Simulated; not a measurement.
**Cr (omega type): how the settings move a single-point run**

Question: which choices in the input matter for Cr (omega type)?

Method: reference: DFT, PBE, all-electron PAW with datasets made for the crystal, scalar-relativistic.

1 further run of the same task is left out (it didn't finish).

### Step 1. The system as given

Symmetry: P6/mmm, No. 191, hexagonal system. Conventional cell: a = 4.051 Å, b = 4.051 Å, c = 2.201 Å, α = 90.00°, β = 90.00°, γ = 120.00°. Cr (site symmetry 6/mmm) has 2 Cr at 2.20 Å as nearest neighbours. Cr (site symmetry -6m2) is surrounded by 5 Cr at 2.20 to 2.34 Å.

As a file:

```xyz
3
Lattice="4.0511 0.0000 0.0000 -2.0256 3.5084 0.0000 0.0000 0.0000 2.2014" Properties=species:S:1:pos:R:3 pbc="T T T"
Cr    0.0000    0.0000    0.0000
Cr    0.0000    2.3389    1.1007
Cr    2.0256    1.1695    1.1007
```

### Step 2. Reference

File input.yaml:

```yaml
crystal:
  lattice:
    - [4.0511454749, 0.0, 0.0]
    - [-2.0255727374, 3.5083948956, 0.0]
    - [0.0, 0.0, 2.2013858326]
  atoms:
    - { symbol: Cr, position: [0.0, 0.0, 0.0], spin: 2.0 }
    - { symbol: Cr, position: [0.3333333333, 0.6666666667, 0.5], spin: 2.0 }
    - { symbol: Cr, position: [0.6666666667, 0.3333333333, 0.5], spin: 2.0 }
magnetization:
  spin_polarized: true
kpoints:
  mp_grid: { grid: [10, 10, 14] }
scf:
  occupations: { method: fermi_dirac, width: 0.1 }
hamiltonian:
  xc: pbe
  pseudopotentials: { kind: all_electron, datasets: crystal }
output:
  forces: true
  stress: true
  eigenvalues: true
```

Command:

```console
$ dft run input.yaml --threads 2 --pin off --max-ram 6144MiB --backend cpu --events-out ev --progress --plain --runs-dir out
```

From the output:

```text
[...]
Basis set: ecut = 420 eV, 607 PW (Γ), exchange–correlation on 60×60×30 points (8 copies of the dense FFT grid, shifted against one another)
[...]
Magnetic group: BNS 191.233 (UNI 1463), of the structure as read, at distance tolerance 3.2e-5 Å
k-points: 112 of 1400
[...]
SCF iter   1: F=—  HF=-85785.965844 eV  |F-HF|=—  |Δ(HF+E_count)|=         —  Δρ=4.66e-3 (↑4.66e-3 ↓4.66e-3)  dr2=6.28e-3  dr2_m=1.07e-11  M=0.000 μB ∫|m|=0.000 μB  β_m=0.30  ethr=9.04e-6  ⟨swp⟩=6.6  Hψ=45354  notcnv=0
preconditioner: auto → none  [metal: Δε(μ)=0.016 eV  Ē_g=6.197 eV  σ=0.100 eV  W_gap=0.04  n_scr=8 (ndim 8)  ℏωp=28.2 eV  f_vac=0.000  D(μ)=4.26/eV (n_scr^D=68)]
SCF iter   2: F=—  HF=-85785.956064 eV  |F-HF|=—  |Δ(HF+E_count)|=   9.78e-3  Δρ=3.99e-3 (↑3.99e-3 ↓3.99e-3)  dr2=6.87e-3  dr2_m=6.90e-12  M=0.000 μB ∫|m|=0.000 μB  β_m=0.60  ethr=9.04e-6  ⟨swp⟩=3.0  Hψ=13936  notcnv=0
[...]
SCF iter   6: F=—  HF=-85785.952239 eV  |F-HF|=—  |Δ(HF+E_count)|=   2.10e-6  Δρ=1.80e-4 (↑1.80e-4 ↓1.80e-4)  dr2=2.23e-5  dr2_m=1.18e-12  M=0.000 μB ∫|m|=0.000 μB  β_m=0.62  ethr=8.65e-8  ⟨swp⟩=2.0  Hψ=11994  notcnv=0
SCF iter   7: F=-85785.952239 eV  HF=-85785.952239 eV  |F-HF|=2.32e-8  |Δ(HF+E_count)|=   2.54e-7  Δρ=7.50e-6 (↑7.50e-6 ↓7.50e-6)  dr2=5.22e-8  dr2_m=4.89e-13  M=0.000 μB ∫|m|=0.000 μB  ethr=5.32e-8  ⟨swp⟩=2.0  Hψ=11994  notcnv=0
[...]
SCF converged after 7 iterations
Magnetization: 0.0000 μB (21.0000 up, 21.0000 down)
[...]
Free energy (F): -85785.952241 eV
[...]
E sigma→0 (E₀):  -85785.884419 eV
[...]
Fermi energy:    22.393471 eV
[...]
  P = ⅓ Tr σ = 39.1463 GPa (391.463 kbar)
[...]
```

It took 16 s on 2 threads of AMD EPYC 9R45 (Zen 5), shared host; peak memory 1.2 GiB.

### Step 3. The same system, input altered

Edit input.yaml of step 2 so:

```diff
@@ -15,2 +15,3 @@
   occupations: { method: fermi_dirac, width: 0.1 }
+  algorithm: direct_min
 hamiltonian:
```

Command:

```console
$ dft run input.yaml --threads 2 --pin off --max-ram 6144MiB --backend cpu --events-out ev --progress --plain --runs-dir out
```

The program printed:

```text
Error: hamiltonian.pseudopotentials.datasets: crystal, beside a feature not held to (scf.algorithm: direct_min / scf.convergence.dm_fallback; scf.algorithm: direct_min) — the datasets of this kind: all_electron run are made for its crystal, and no such run has been held to what stands beside, or a reason given rules it out; change each as told or leave it out, or set another kind (and leave the keys of all_electron out)
```

Run time: 0.14 s. Hardware: 2 threads of AMD EPYC 9R45 (Zen 5), shared host; peak memory 0.11 GiB.

### Step 4. What went wrong

The program refused the input before any cycle. The line that matters: «hamiltonian.pseudopotentials.datasets: crystal, beside a feature not held to (scf.algorithm: direct_min / scf.convergence.dm_fallback; scf.algorithm: direct_min) ...»

### Step 5. Changing settings: occupations.method cold, occupations.width 0.15

Edit input.yaml of step 2 so:

```diff
@@ -14,3 +14,3 @@
 scf:
-  occupations: { method: fermi_dirac, width: 0.1 }
+  occupations: { method: cold, width: 0.15 }
 hamiltonian:
```

Command:

```console
$ dft run input.yaml --threads 2 --pin off --max-ram 6144MiB --backend cpu --events-out ev --progress --plain --runs-dir out
```

The program printed, shortened:

```text
[...]
band count auto-derived: 31 (N_el = 42.0; filled up to band 21; 29 by the electrons, moments and atoms)
[...]
Pseudopotentials: kind: all_electron
Pseudopotential: Cr, paw, valence charge 14, recommended cutoff 420 eV (normal), Koelling and Harmon's equation, gaussian nucleus
Functional definition: PBE
[...]
a search for the magnetic state begins, with frozen cores and fixed partial waves. It gives no result and prints no iterations
the search for the magnetic state of this step took 20 SCF iterations with frozen cores. It stayed in its first state, in which the spheres begin
Crystal: 3 atoms, lattice volume = 31.288 Å³
Basis set: ecut = 420 eV, 607 PW (Γ), exchange–correlation on 60×60×30 points (8 copies of the dense FFT grid, shifted against one another)
Bands: 31, of which v1, the nominal top of the filled ones, is band 21 counted from 1 (20 counted from 0)
Symmetry: 24 space group operations
Space group: P6/mmm (ITA 191), of the structure as read, at distance tolerance 3.2e-5 Å
[...]
WARN: the starting moments were not kept: the SCF closed with an absolute magnetisation of 1.6e-5 μB, where they sum to 6 μB in size (3 sites). That is at most 0.1 of that sum. Measured as dr2_m measures the in/out step, that magnetisation stands 1.3e-10 eV from none, at or under the [...]
By the cutoff:   a pressure is off by up to 0.007 GPa (1.2 times the spheres' own share and the shells' term, over an atom's volume, and 0.004 GPa: a bound that held against runs at twice the plane waves)
Past the cutoffs: a stress includes 0.0014 GPa for waves and charges beyond them, in addition to the slope of what the spheres take
In the spheres:  the bands' charges fall short by 7.3e-8 e at most (sound up to 1e-3)
Fermi energy:    22.391988 eV
[...]
  The terms above E_closure are by the made datasets' own strengths, without shells solved beside the bands.
--- Forces (eV/Å), atoms counted from 1 ---
  atom   1  Cr    -0.00000000     0.00000000     0.00000000
  atom   2  Cr     0.00000000    -0.00000000     0.00000000
  atom   3  Cr    -0.00000000     0.00000000     0.00000000
[...]
--- Stress (GPa, compression-positive) ---
       39.149879       0.000000       0.000000
        0.000000      39.149879       0.000000
        0.000000       0.000000      37.784850
  P = ⅓ Tr σ = 38.6949 GPa (386.949 kbar)
--- Band table (eV; the first three rows and the last of 224) ---
[...]
```

Run time: 17 s. Hardware: 2 threads of AMD EPYC 9R45 (Zen 5), shared host; peak memory 1.2 GiB.

Changing the smearing moves the energy by +1.9 meV/atom (σ→0 values), and the pressure goes from 39.1 to 38.7 GPa.

### Step 6. Side by side

```csv
run,ending,energy change,pressure (GPa),gap (eV),force (eV/Å),cycles,time
reference,converged,0,39.1,0.00,0.00,7,16 s
1: scf.algorithm direct_min,refused,-,-,-,-,-,0.14 s
"2: occupations.method cold, occupations.width 0.15",converged,+1.9 meV/atom (σ→0),38.7,0.00,0.00,7,17 s
```

Residual by cycle in the longest SCF loop of each run; runs are numbered as in the table. The quantity is the density residual dr2, in eV.

```csv
cycle,reference,run 2
1,0.00628,0.00625
2,0.00687,0.00694
3,0.176,0.304
4,0.102,0.0849
5,3.7e-5,3.6e-5
6,2.2e-5,2.2e-5
7,5.2e-8,2.9e-8
```

What this shows: «occupations.method cold, occupations.width 0.15» moves the energy by +1.9 meV/atom. The structure is not at rest: the sound run finds 39 GPa, so these are no properties of the relaxed crystal.  1 of the 2 altered inputs did not end normally.
